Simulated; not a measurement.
The cell is In₄AsN₃ as one 8-atom ordering (Pm) on the wurtzite lattice; cell and atoms were relaxed with r2SCAN. The symmetry is Pm (No. 6, monoclinic); conventional cell a = 6.073 Å, b = 3.694 Å, c = 6.515 Å, β = 90.7°, 18.27 Å³ an atom. N is surrounded by 4 In at 2.19–2.27 Å; N is surrounded by 4 In at 2.16–2.25 Å; N is surrounded by 4 In at 2.13–2.22 Å; As is surrounded by 4 In at 2.51–2.58 Å; In is surrounded by 3 N at 2.19 Å and 1 As at 2.54 Å; In is surrounded by 2 N at 2.13–2.16 Å and 2 As at 2.51 Å; In is surrounded by 4 N at 2.22–2.25 Å; In is surrounded by 3 N at 2.23–2.27 Å and 1 As at 2.58 Å.

```cif
data_structure
_symmetry_space_group_name_H-M 'Pm'
_symmetry_Int_Tables_number 6
_cell_length_a 6.0730
_cell_length_b 3.6941
_cell_length_c 6.5149
_cell_angle_alpha 90.000
_cell_angle_beta 90.702
_cell_angle_gamma 90.000
_cell_volume 146.14
loop_
_atom_site_label
_atom_site_type_symbol
_atom_site_symmetry_multiplicity
_atom_site_Wyckoff_symbol
_atom_site_fract_x
_atom_site_fract_y
_atom_site_fract_z
_atom_site_occupancy
N1 N 1 a 0.99257 0.00000 0.67850 1
N2 N 1 b 0.99973 0.50000 0.15136 1
N3 N 1 b 0.49457 0.50000 0.82942 1
As1 As 1 a 0.51155 0.00000 0.34545 1
In1 In 1 a 0.35296 0.00000 0.70379 1
In2 In 1 b 0.35382 0.50000 0.12729 1
In3 In 1 b 0.85952 0.50000 0.83081 1
In4 In 1 a 0.93527 0.00000 0.33337 1
```

The questions ask for values computed with an electronic-structure code on this geometry. These are computed values for a non-magnetic cell that may be hypothetical; none is a measurement.

Problem. What gap does r2SCAN give, and where are the band edges?

Solution. With r2SCAN the bands overlap by 0.29 eV (counted from 1, band 41 peaks at Y₂–Γ (0.50 of the way from Y₂) and band 42 bottoms out at Γ–Z (0.20 of the way from Γ)): no gap.

Problem. How does the gap change from r2SCAN to PBE (4×8×4)?

Solution. PBE gives no gap: the lowest nominally empty band dips 0.32 eV below the top of the last filled one (its bottom at Γ–Z (0.20 of the way from Γ), the top at Y₂–Γ (0.40 of the way from Y₂)), so the cell is a metal or semimetal at this level.

Problem. Estimate the gap with PBE+SOC on 4×8×4.

Solution. PBE+SOC gives no gap: the lowest nominally empty band dips 0.32 eV below the top of the last filled one (its bottom at Γ–Z (0.20 of the way from Γ), the top at Y₂–Γ (0.40 of the way from Y₂)), so the cell is a metal or semimetal at this level. Spin-orbit coupling itself accounts for +0.003 eV.

Problem. How does the gap change from r2SCAN to HSE06 (4×4×2)?

Solution. With HSE06 the bands overlap by 0.19 eV (counted from 1, band 41 peaks at Y₂–Γ (0.50 of the way from Y₂) and band 42 bottoms out at Γ–Z (0.20 of the way from Γ)): no gap. (A hybrid can keep a metallic filling that it started from; no other start was tried.)

Problem. What do these levels agree on?

Solution. No level opens a gap.

Only the levels marked +SOC include spin-orbit coupling.

Where an edge lies off the special points, it is a point of the mesh or the k point where a search put PBE's edge or least direct gap, reused for the other functionals, whose own edges may lie a little apart.

The meshes of the hybrids are coarse, so their gaps aren't converged to the digits shown.

Timing: 6 timed runs behind this (inputs of 8 atoms) took 21 s to 2.3 min of wall time each (median 88 s), on 4 threads of Arm Neoverse V2. Of these: PBE band structure, 21 s; r2SCAN single point, 28 s; PBE relaxation, 83 s; r2SCAN relaxation, 98 s; HSE06 single point, 2.3 min. Launch command: `dft run input.yaml --threads 4 --pin off --max-ram 6451MiB --backend cpu --events-out ev --progress --plain --runs-dir out`. This isn't a like-for-like benchmark. The hosts were shared with other jobs. The program was a development build.
